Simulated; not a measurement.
This run works on a generated trial structure, not on a known crystal.

Input and command of a plane-wave DFT calculation:

```yaml
crystal:
  lattice:
    - [5.6503694916, 0.0, -4.61372e-05]
    - [0.0, 4.9865056601, 0.0]
    - [-2.9206046912, 0.0, 4.9712426537]
  atoms:
    - { symbol: W, position: [0.7299188371, 0.9936816081, 0.0134522713] }
    - { symbol: W, position: [0.2700811629, 0.0063183919, 0.9865477287] }
    - { symbol: W, position: [0.7299188371, 0.5063183919, 0.5134522713] }
    - { symbol: W, position: [0.2700811629, 0.4936816081, 0.4865477287] }
    - { symbol: O, position: [0.8913678804, 0.7996523652, 0.7986606561] }
    - { symbol: O, position: [0.3880630318, 0.7783223083, 0.7673838795] }
    - { symbol: O, position: [0.6119369682, 0.2216776917, 0.2326161205] }
    - { symbol: O, position: [0.1086321196, 0.2003476348, 0.2013393439] }
    - { symbol: O, position: [0.8913678804, 0.7003476348, 0.2986606561] }
    - { symbol: O, position: [0.3880630318, 0.7216776917, 0.2673838795] }
    - { symbol: O, position: [0.1086321196, 0.2996523652, 0.7013393439] }
    - { symbol: O, position: [0.6119369682, 0.2783223083, 0.7326161205] }
basis:
  ecutwfc: 420
kpoints:
  mp_grid: { grid: [6, 6, 6] }
hamiltonian:
  xc: pbe
scf:
  occupations: { method: gaussian, width: 0.1 }
output:
  forces: true
  stress: true
  eigenvalues: true
  write_density: true
  write_potential: true
  elf: true
  volumetric_format: npy
relax:
  adjacent_minimum: "off"
  f_tol: 0.01
  max_steps: 30
  cell: { stress_tol: 0.1, fix: [volume] }
```

```bash
dft run input.yaml --threads 1 --pin off --max-ram 2560MiB --backend cpu --events-out ev --progress --plain --runs-dir out
```

Processor: Intel(R) Xeon(R) 6975P-C (Granite Rapids), 1 thread, on a host shared with other jobs.

**Question.** How long does it run, and how much memory does it take?

**Answer.** About 110 s, peak memory 0.79 GiB. It solves 64 bands at 80 k points (after reduction by symmetry) with about 2773 plane waves, in 24 SCF iterations over 5 ionic steps.
